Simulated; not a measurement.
Theory: DFT PBE, scalar-relativistic, plane waves, PAW. Settings: cutoff 420 eV, Γ-centred meshes spaced at most about 0.3 Å⁻¹, and about 0.25 Å⁻¹ or finer for metals (2π included), Gaussian smearing. No spin polarisation.

Each guess is relaxed in cell and atoms at zero pressure, on a coarse mesh first where it starts far from rest and then on a converged one. The steps can't lower the symmetry of the start, but it can rise. Energies are static (0 K, no zero-point motion).

Two unrelaxed guesses for HfZrSe4:

A.

```yaml
crystal:
  lattice:
    - [4.15263, 0.00000, 0.00000]
    - [-2.07632, 3.59629, 0.00000]
    - [0.00000, 0.00000, 9.11009]
  atoms:
    - { symbol: Zr, position: [0.00000, 0.00000, 0.50000] }
    - { symbol: Hf, position: [0.00000, 0.00000, 0.00000] }
    - { symbol: Se, position: [0.33333, 0.66667, 0.76643] }
    - { symbol: Se, position: [0.33333, 0.66667, 0.23357] }
    - { symbol: Se, position: [0.66667, 0.33333, 0.76643] }
    - { symbol: Se, position: [0.66667, 0.33333, 0.23357] }
```

B.

```yaml
crystal:
  lattice:
    - [-2.96794, 2.96794, 3.79988]
    - [2.96794, -2.96794, 3.79988]
    - [2.96794, 2.96794, -3.79988]
  atoms:
    - { symbol: Zr, position: [0.50000, 0.50000, 0.00000] }
    - { symbol: Hf, position: [0.00000, 0.00000, 0.00000] }
    - { symbol: Se, position: [0.03450, 0.03450, 0.33664] }
    - { symbol: Se, position: [0.96550, 0.30215, 0.00000] }
    - { symbol: Se, position: [0.30215, 0.96550, 0.00000] }
    - { symbol: Se, position: [0.69785, 0.69785, 0.66336] }
```

Problem. Which guess leads to the lower structure, and by how much?

Solution. B ends lower, by 0.85 eV/atom. A: P6/mmm at 22.7 Å³/atom → P6/mmm at 20.4 Å³/atom; B: I-42m at 22.3 Å³/atom → I-42m at 36.7 Å³/atom. Counting Se atoms around Hf and Zr (those within 1.25 times the shortest such distance or 1.15 times the sum of covalent radii), the end of A has Hf 12, Zr 12 and the end of B has Hf 4, Zr 4. End of A. Conventional cell: a = 4.749 Å, c = 6.275 Å. Zr has 2 Hf at 3.14 Å and 12 Se at 3.16 Å; Hf is surrounded by 2 Zr at 3.14 Å and 12 Se at 3.16 Å; Se is surrounded by 3 Se at 2.74 Å, 2 Se at 3.14 Å, 3 Hf at 3.16 Å and 3 Zr at 3.16 Å. End of B. Conventional cell: a = 5.697 Å, c = 13.558 Å. Around Zr lie 4 Se at 2.55 Å; Hf is surrounded by 4 Se at 2.53 Å; Se is surrounded by 1 Hf at 2.53 Å and 1 Zr at 2.55 Å.

Ends held by symmetry can be saddle points. Neither end is the lowest form computed: that has Zr and Hf ordered on cadmium iodide sites, space group P-3m1 (No. 164) and lies 0.33 eV/atom below the better end. No dispersion correction is applied, so the spacing and binding between layers, chains or molecules are poorly described (I-42m), and this can change margins and order among such cells. Spin–orbit coupling, which can matter for Hf, is left out. Some structure types and database cells were kept out of the candidates from the start, so a known form may be missing.
